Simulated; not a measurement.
The calculation used DFT PBE+D3(BJ), scalar-relativistic, plane waves, PAW. Settings: cutoff 420 eV, Γ-centred meshes spaced at most about 0.3 Å⁻¹, and about 0.25 Å⁻¹ or finer for metals (2π included), Gaussian smearing. Cells run with spin keep no moment; the others have no spin polarisation.

These are static total energies at zero pressure.

**Question.** Which of these relaxed structures of H4SO is the lowest in energy?
1.

```
H S O
1.0
     3.93596    0.00000    0.00000
     0.00000    3.93596    0.00000
     0.00000    0.00000    2.89149
H S O
4 1 1
Direct
  0.70328 0.00000 0.00000
  0.29672 0.00000 0.00000
  0.00000 0.70328 0.00000
  0.00000 0.29672 0.00000
  0.50000 0.50000 0.00000
  0.00000 0.00000 0.00000
```

2.

```
H S O
1.0
     2.96803    0.00000    0.00000
     0.00000    2.96803    0.00000
     0.00000    0.00000    4.10037
H S O
4 1 1
Direct
  0.00000 0.50000 0.72882
  0.50000 0.00000 0.72882
  0.00000 0.50000 0.27118
  0.50000 0.00000 0.27118
  0.00000 0.00000 0.00000
  0.50000 0.50000 0.50000
```

3.

```
H S O
1.0
     3.84962    0.00000    0.00000
     0.00000    3.84962    0.00000
     0.00000    0.00000    2.68389
H S O
4 1 1
Direct
  0.19899 0.50000 0.50000
  0.80101 0.50000 0.50000
  0.50000 0.19899 0.50000
  0.50000 0.80101 0.50000
  0.00000 0.00000 0.00000
  0.50000 0.50000 0.50000
```

4.

```
H S O
1.0
     0.00000    2.66919    2.66919
     2.66919    0.00000    2.66919
     2.66919    2.66919    0.00000
H S O
4 1 1
Direct
  0.83000 0.83000 0.83000
  0.83000 0.83000 0.51001
  0.83000 0.51001 0.83000
  0.51001 0.83000 0.83000
  0.25000 0.25000 0.25000
  0.50000 0.50000 0.50000
```

5.

```
H S O
1.0
     2.51772    0.00000    0.00000
     0.00000    2.51772    0.00000
     0.00000    0.00000    6.89091
H S O
4 1 1
Direct
  0.50000 0.50000 0.87626
  0.50000 0.50000 0.12374
  0.50000 0.00000 0.50000
  0.00000 0.50000 0.50000
  0.00000 0.00000 0.00000
  0.50000 0.50000 0.50000
```

**Answer.** 1. The next of these, cell 5, lies 51 meV/atom higher. Forms: cell 1 P4/mmm; cell 5 P4/mmm; cell 3 P4/mmm; cell 2 P4/mmm; cell 4 F-43m. All come from invented guesses. Even the lowest of the cells shown lies +0.21 eV/atom against the elements.

With hydrogen, zero-point motion can shift such differences by 10 meV/atom or more. Cells relaxed within their symmetry can be saddle points. Some structure types and database cells were kept out of the candidates from the start, so a known form may be missing.
